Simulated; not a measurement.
The calculation used DFT PBE, scalar-relativistic, plane waves, PAW. All cells share a 420 eV cutoff and Γ-centred k meshes spaced at most about 0.3 Å⁻¹ (about 0.25 or finer for metals, 2π included). No spin polarisation in the final relaxations.

The zero of energy is the elements' standard structures at the same level (N₂ as a molecule); no fitted shifts are applied.

A relaxed structure of ZrTi3N4 has 10.33 Å³/atom, −1.67 eV/atom against the elements, no gap on its mesh:

```
CELL_PARAMETERS angstrom
3.08469 0.00000 0.00000
0.00000 3.08469 0.00000
0.00000 0.00000 8.68915
ATOMIC_POSITIONS crystal
Zr 0.00000 0.00000 0.00000
Ti 0.00000 0.00000 0.50000
Ti 0.50000 0.50000 0.26259
Ti 0.50000 0.50000 0.73741
N 0.00000 0.00000 0.74170
N 0.50000 0.50000 0.50000
N 0.00000 0.00000 0.25830
N 0.50000 0.50000 0.00000
```

Question: Hf takes the place of Zr on the same sites, and the cell is relaxed. What changes?

Answer: HfTi3N4 has a = 3.074 Å, c = 8.676 Å: 10.25 Å³/atom, −1.68 eV/atom against the elements, no gap on its mesh. The volume per atom changes by -0.9 % and the formation energy by -0.01 eV/atom (from unrounded values). Covalent radii: Zr 1.75 Å, Hf 1.75 Å; electronegativities 1.33 and 1.30. Hf has 6 N at 2.17–2.22 Å, 4 Hf at 3.07 Å and 8 Ti at 3.16 Å; Ti on a site of symmetry 4/mmm is surrounded by 6 N at 2.12–2.17 Å; Ti on a site of symmetry 4mm has 1 N at 2.05 Å, 5 N at 2.17–2.29 Å, 8 Ti at 2.99–3.07 Å and 4 Hf at 3.16 Å; around N on a site of symmetry 4mm lie 5 Ti at 2.12–2.17 Å and 1 Hf at 2.22 Å; 2 more sites not described.

```
Hf Ti N
1.0
     3.07378    0.00000    0.00000
     0.00000    3.07378    0.00000
     0.00000    0.00000    8.67567
Hf Ti N
1 3 4
Direct
  0.00000 0.00000 0.50000
  0.00000 0.00000 0.00000
  0.50000 0.50000 0.23626
  0.50000 0.50000 0.76374
  0.00000 0.00000 0.24421
  0.50000 0.50000 0.50000
  0.00000 0.00000 0.75579
  0.50000 0.50000 0.00000
```

The two cells were relaxed from separate starts that ended on the same group and sites; neither need be the stable form of its compound. Spin–orbit coupling, which can matter for Hf, is left out. Cells relaxed within their symmetry can be saddle points.

Cost: of two of the runs behind this (PBE cell relaxation; inputs of 8 atoms), the shorter took 7.3 s of wall time and the longer 4.1 min, on 1 to 4 threads of Intel Xeon 6975P-C (Granite Rapids) or Intel Xeon at 2.5 GHz (Skylake/Cascade Lake). Launch command of the longer: `dft run input.yaml --threads 1 --pin off --max-ram 2560MiB --backend cpu --events-out ev --progress --plain --runs-dir out`. The hosts were shared, and the program was a development build.
